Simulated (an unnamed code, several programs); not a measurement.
InGaP2, ordered on the zincblende lattice (R3m) with 4 atoms a cell, relaxed with PBE in the unnamed code (plane waves, PAW): the symmetry is R3m (No. 160, trigonal); a = 4.054 Å, c = 19.934 Å in the conventional setting, 23.64 Å³ an atom. Ga is surrounded by 4 P at 2.38–2.45 Å; In is surrounded by 4 P at 2.53–2.58 Å; P is surrounded by 3 Ga at 2.45 Å and 1 In at 2.58 Å; P is surrounded by 1 Ga at 2.38 Å and 3 In at 2.53 Å. The cell was then scaled with its shape and fractional coordinates held, which makes it stiffer than a relaxed compression. The cell comes from a prototype generator: it can be a known phase or a hypothetical one. Spin polarisation is off.

```csv
V (Å³/atom),E (meV/atom)
22.220,19.91
22.929,4.69
23.638,0.00
25.057,15.91
```

(1) Pass a cubic E = c₀ + c₁u + c₂u² + c₃u³, with u = V − 23.461 Å³, through these points.

(2) Where is the minimum, and what bulk modulus follows?

(3) Predict the energy and the pressure at the withheld volume, 24.347 Å³.

Answers

(1) c₀ = 0.27, c₁ = -3.153, c₂ = 9.294, c₃ = -0.7390 (meV and Å³).

(2) dE/du = 0 at u = +0.173, so V₀ = 23.63 Å³. B = V₀ d²E/dV² = 23.63 × (2c₂ + 6c₃u) = 23.63 × 17.821 = 421 meV/Å³, and 1 meV/Å³ is 0.16022 GPa: 67 GPa. A third-order Birch-Murnaghan fit to all five points gives 23.64 Å³ and 67 GPa.

(3) With u = +0.886: E ≈ 4.26 meV and P = −dE/dV ≈ -1.85 GPa. The run gives 4.21 meV and, from its stress, -1.85 GPa.

Time and hardware: 5 of the runs behind this (PBE single point; inputs of 4 atoms) took 3.2 to 3.4 s of wall time each (median 3.3 s), on 2 threads of Intel Xeon Platinum 8375C (Ice Lake). Launch command: `dft run input.yaml --threads 2 --pin off --max-ram 2764MiB --backend cpu --events-out ev --progress --plain --runs-dir out`. The hosts were shared, so the times are rough. The unnamed code was a development build.
